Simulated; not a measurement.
O started in the widest void in zincblende AlN, 65 atoms, charge +1

Theory: DFT, PBEsol, PAW, plane waves.

Command:

```sh
dft run in.yaml --threads 7 --pin off --max-ram 13300MiB --runs-dir r --events-out ev --progress --plain
```

The input less its lattice and atoms (starting moments on atoms near the defect: 1 μB in all):

```yaml
crystal:
  symmetry: { detect: false }
kpoints:
  mp_grid: { grid: [1, 1, 1], shift: [0.25, 0.25, 0.25] }
hamiltonian:
  xc: pbesol
total_charge: 1
magnetization:
  spin_polarized: true
scf:
  occupations: { method: fermi_dirac, width: 0.01 }
relax:
  f_tol: 0.03
  max_steps: 80
  escape_saddle: false
  adjacent_minimum: "off"
output:
  forces: true
  eigenvalues: true
  populations: true
  charged_corrections: { epsilon: 8.5 }
```

Start:

```xyz
65
Lattice="8.7554 0.0000 0.0000 0.0000 8.7554 0.0000 0.0000 0.0000 8.7554" Properties=species:S:1:pos:R:3 pbc="T T T"
Al    8.7375    8.7243    8.7281
Al    8.7443    0.0146    4.3620
Al    8.7192    4.3694    0.0162
Al    8.7393    4.3774    4.3945
Al    4.3914    0.0430    8.7510
Al    4.3854    8.7405    4.3702
Al    4.3914    4.3311    8.7535
Al    4.4001    4.3755    4.3554
Al    2.1964    2.2254    8.7349
Al    2.1641    2.1743    4.3912
Al    2.1919    6.5547    0.0183
Al    2.1878    6.5823    4.3748
Al    6.5194    2.1774    0.0060
Al    6.5440    2.1800    4.3893
Al    6.5378    6.5732    8.7295
Al    6.5349    6.5678    4.3581
Al    2.1796    0.0440    2.1798
Al    2.1868    0.0158    6.5857
Al    2.2472    4.3747    2.1791
Al    2.1602    4.3819    6.5895
Al    6.5846    8.7163    2.1890
Al    6.5809    8.7490    6.5605
Al    6.5561    4.4123    2.1557
Al    6.5686    4.3617    6.5564
Al    8.7346    2.1741    2.1761
Al    0.0449    2.1979    6.5740
Al    8.7443    6.5552    2.2105
Al    0.0345    6.5708    6.6096
Al    4.3667    2.1775    2.2055
Al    4.3644    2.2124    6.6056
Al    4.4051    6.5939    2.1737
Al    4.3821    6.5504    6.5672
N     1.0835    1.1330    1.1525
N     1.1095    1.0899    5.4990
N     1.0742    5.4557    1.1053
N     1.0983    5.4654    5.4767
N     5.4733    1.0568    1.0753
N     5.4555    1.1166    5.4462
N     5.4661    5.4770    1.1133
N     5.4459    5.4616    5.4663
N     3.2923    3.2821    1.0948
N     3.2809    3.2874    5.4435
N     3.3120    7.6548    1.0554
N     3.2672    7.6527    5.4752
N     7.6631    3.2806    1.0904
N     7.6451    3.2865    5.4948
N     7.6386    7.6786    1.1240
N     7.6618    7.6218    5.4623
N     3.2848    1.1091    3.3078
N     3.2544    1.1009    7.6568
N     3.3248    5.5046    3.2595
N     3.2859    5.4656    7.6584
N     7.6919    1.1078    3.2920
N     7.6435    1.0994    7.6925
N     7.6602    5.5046    3.2604
N     7.6674    5.4579    7.6441
N     1.0761    3.2925    3.2925
N     1.0545    3.2699    7.6384
N     1.0757    7.6216    3.3005
N     1.0602    7.6859    7.6575
N     5.4695    3.2535    3.2837
N     5.4951    3.2813    7.6475
N     5.4634    7.6988    3.2965
N     5.4808    7.6301    7.6442
O     3.2407    3.2731    3.2792
```

Steps:

```json
{"step": "start", "energy less the first (eV)": "0.000", "largest force component (eV/Å)": "2.371"}
{"step": "1", "energy less the first (eV)": "-1.100", "largest force component (eV/Å)": "1.288"}
{"step": "2", "energy less the first (eV)": "-1.552", "largest force component (eV/Å)": "0.068"}
{"step": "3", "energy less the first (eV)": "-1.554", "largest force component (eV/Å)": "0.035"}
{"step": "4", "energy less the first (eV)": "-1.555", "largest force component (eV/Å)": "0.021"}
```

A structure on the way, about -1.10 eV from the start:

```
Al N O
1.0
     8.75544    0.00000    0.00000
     0.00000    8.75544    0.00000
     0.00000    0.00000    8.75544
Al N O
32 32 1
Direct
  0.99798 0.99692 0.99722
  0.99841 0.00063 0.49878
  0.99769 0.49955 0.00096
  0.99693 0.50265 0.50308
  0.50115 0.00246 0.00079
  0.50298 0.99683 0.50130
  0.50233 0.49977 0.99798
  0.50178 0.50043 0.49948
  0.24908 0.25013 0.99666
  0.24708 0.24761 0.50212
  0.25004 0.74943 0.00151
  0.24765 0.75368 0.50178
  0.74790 0.24820 0.99958
  0.75039 0.24772 0.50230
  0.74814 0.75138 0.99765
  0.74876 0.75054 0.50012
  0.24652 0.00087 0.24685
  0.24916 0.00081 0.75118
  0.25348 0.49985 0.24923
  0.24549 0.50332 0.75249
  0.75093 0.99708 0.24813
  0.75121 0.99878 0.75061
  0.75157 0.50380 0.24608
  0.75095 0.49937 0.74999
  0.99639 0.24598 0.24600
  0.00238 0.25084 0.75080
  0.99938 0.74869 0.25144
  0.00062 0.75135 0.75288
  0.49867 0.25014 0.25227
  0.50222 0.24874 0.75330
  0.50278 0.75293 0.24715
  0.50087 0.74905 0.75012
  0.12396 0.12647 0.12779
  0.12494 0.12452 0.62745
  0.12401 0.62384 0.12521
  0.12409 0.62612 0.62595
  0.62382 0.12413 0.12332
  0.62585 0.12516 0.62335
  0.62593 0.62583 0.12632
  0.62353 0.62422 0.62502
  0.37534 0.37573 0.11883
  0.37450 0.37481 0.62916
  0.37634 0.87451 0.12214
  0.37412 0.87467 0.62598
  0.87534 0.37494 0.12361
  0.87374 0.37610 0.62689
  0.87366 0.87619 0.12726
  0.87444 0.87391 0.62462
  0.37430 0.11956 0.37645
  0.37376 0.12437 0.87429
  0.37716 0.63263 0.37381
  0.37457 0.62557 0.87437
  0.87696 0.12483 0.37509
  0.87414 0.12452 0.87673
  0.87452 0.62819 0.37348
  0.87560 0.62446 0.87482
  0.11670 0.37469 0.37641
  0.12252 0.37353 0.87276
  0.12305 0.87246 0.37589
  0.12197 0.87635 0.87474
  0.63020 0.37342 0.37549
  0.62678 0.37489 0.87456
  0.62534 0.87721 0.37572
  0.62522 0.87286 0.87435
  0.36942 0.37466 0.37612
```

End:

```
Al N O
1.0
     8.75544    0.00000    0.00000
     0.00000    8.75544    0.00000
     0.00000    0.00000    8.75544
Al N O
32 32 1
Direct
  0.99851 0.99892 0.99896
  0.99916 0.99958 0.50048
  0.99918 0.50045 0.99965
  0.99598 0.50313 0.50318
  0.50005 0.99964 0.99967
  0.50266 0.99642 0.50310
  0.50264 0.50305 0.99649
  0.50077 0.50107 0.50108
  0.24638 0.24680 0.99636
  0.24841 0.24872 0.50126
  0.24891 0.75033 0.99955
  0.24654 0.75343 0.50296
  0.74986 0.24932 0.99959
  0.75298 0.24701 0.50289
  0.75037 0.75079 0.99909
  0.74995 0.75035 0.50058
  0.24634 0.99629 0.24679
  0.24892 0.99950 0.75038
  0.24850 0.50118 0.24879
  0.24649 0.50297 0.75350
  0.74986 0.99953 0.24936
  0.75038 0.99906 0.75082
  0.75297 0.50286 0.24703
  0.74994 0.50055 0.75040
  0.99585 0.24663 0.24667
  0.99906 0.24932 0.75038
  0.99908 0.75033 0.24936
  0.99865 0.75079 0.75084
  0.50064 0.24902 0.24903
  0.50259 0.24687 0.75346
  0.50257 0.75340 0.24693
  0.50014 0.75037 0.75041
  0.12381 0.12418 0.12421
  0.12424 0.12466 0.62561
  0.12427 0.62555 0.12472
  0.12398 0.62587 0.62590
  0.62506 0.12477 0.12480
  0.62549 0.12436 0.62587
  0.62550 0.62587 0.12438
  0.62517 0.62558 0.62560
  0.37456 0.37500 0.11281
  0.37480 0.37519 0.63727
  0.37464 0.87509 0.12356
  0.37474 0.87508 0.62667
  0.87468 0.37504 0.12357
  0.87466 0.37515 0.62666
  0.87463 0.87508 0.12485
  0.87478 0.87517 0.62543
  0.37455 0.11269 0.37502
  0.37463 0.12355 0.87513
  0.37479 0.63717 0.37520
  0.37474 0.62664 0.87511
  0.87468 0.12352 0.37507
  0.87463 0.12482 0.87513
  0.87467 0.62661 0.37518
  0.87478 0.62539 0.87521
  0.11213 0.37496 0.37499
  0.12312 0.37504 0.87514
  0.12311 0.87509 0.37508
  0.12440 0.87507 0.87511
  0.63660 0.37521 0.37524
  0.62621 0.37516 0.87510
  0.62621 0.87505 0.37518
  0.62497 0.87521 0.87524
  0.37322 0.37435 0.37469
```

The run converged.

Time: 35 s of wall time on 7 threads of a Neoverse-V2 processor, on a host shared with other runs; peak host memory 1.8 GiB.

**Question.** How much energy did the relaxation gain, and which atom moved most?

**Answer.** 1.55 eV in 4 steps, from a start with small random displacements (neighbours that lie too close to an added atom are first pushed off); atom 42 (N) moved 0.14 Å, the median atom 0.04 Å (drift of the whole cell removed).

The moment started at 1 μB and ended at 3.0 μB; no other spin state is shown. The one k point has no symmetry partners, which can distort the end along one axis.
